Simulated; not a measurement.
Level of theory: DFT PBE, scalar-relativistic, plane waves, PAW. All cells share a 420 eV cutoff and Γ-centred k meshes spaced at most about 0.3 Å⁻¹ (about 0.25 or finer for metals, 2π included). No spin polarisation.

Each guess is relaxed in cell and atoms at zero pressure, on a coarse mesh first where it starts far from rest and then on a converged one. The steps can't lower the symmetry of the start, but it can rise. Energies are static (0 K, no zero-point motion).

Two unrelaxed guesses for CaZr3N2:

A.

```
CELL_PARAMETERS angstrom
5.18887 0.00000 0.00000
-2.59444 4.49370 0.00000
0.00000 0.00000 4.29997
ATOMIC_POSITIONS crystal
Ca 0.00000 0.00000 0.50000
Zr 0.50000 0.00000 0.00000
Zr 0.00000 0.50000 0.00000
Zr 0.50000 0.50000 0.00000
N 0.66667 0.33333 0.31210
N 0.33333 0.66667 0.68790
```

B.

```
CELL_PARAMETERS angstrom
3.20017 0.00000 0.00000
0.00000 3.20017 0.00000
0.00000 0.00000 10.69754
ATOMIC_POSITIONS crystal
Ca 0.50000 0.50000 0.50000
Zr 0.00000 0.00000 0.00000
Zr 0.00000 0.00000 0.71455
Zr 0.00000 0.00000 0.28545
N 0.50000 0.50000 0.84736
N 0.50000 0.50000 0.15264
```

**Question.** Where do they end, and which end is lower?

**Answer.** A ends lower, by 0.38 eV/atom. A: P-3m1 at 16.7 Å³/atom → P6/mmm at 17.0 Å³/atom; B: P4/mmm at 18.3 Å³/atom → P4/mmm at 16.6 Å³/atom. Counting N atoms around Ca and Zr (those within 1.25 times the shortest such distance or 1.15 times the sum of covalent radii, 1.27 where that leaves under three; a plus sign parts nearer from farther groups; the shortest distance is added where it exceeds 1.18 times the sum of covalent radii; a slash parts the counts of unlike sites), the end of A has Ca 6 from 3.5 Å, Zr 4 and the end of B has Ca 2+8 from 4.2 Å, Zr 4/8. End of A. Conventional cell: a = 6.135 Å, c = 3.128 Å. Around Ca lie 2 Ca at 3.13 Å, 12 Zr at 3.44 Å and 6 N at 3.54 Å; Zr is surrounded by 4 N at 2.36 Å, 6 Zr at 3.07–3.13 Å and 4 Ca at 3.44 Å; around N lie 6 Zr at 2.36 Å, 2 N at 3.13 Å, 3 N at 3.54 Å and 3 Ca at 3.54 Å. End of B. Conventional cell: a = 2.943 Å, c = 11.522 Å. Ca is surrounded by 4 Ca at 2.94 Å and 8 Zr at 3.68 Å; around Zr on a site of symmetry 4/mmm lie 8 N at 2.58 Å, 2 Zr at 2.72 Å and 4 Zr at 2.94 Å; around N lie 4 Zr at 2.40 Å, 4 Zr at 2.58 Å and 5 N at 2.94–3.04 Å; 1 more site not described.

Ends held by symmetry can be saddle points.
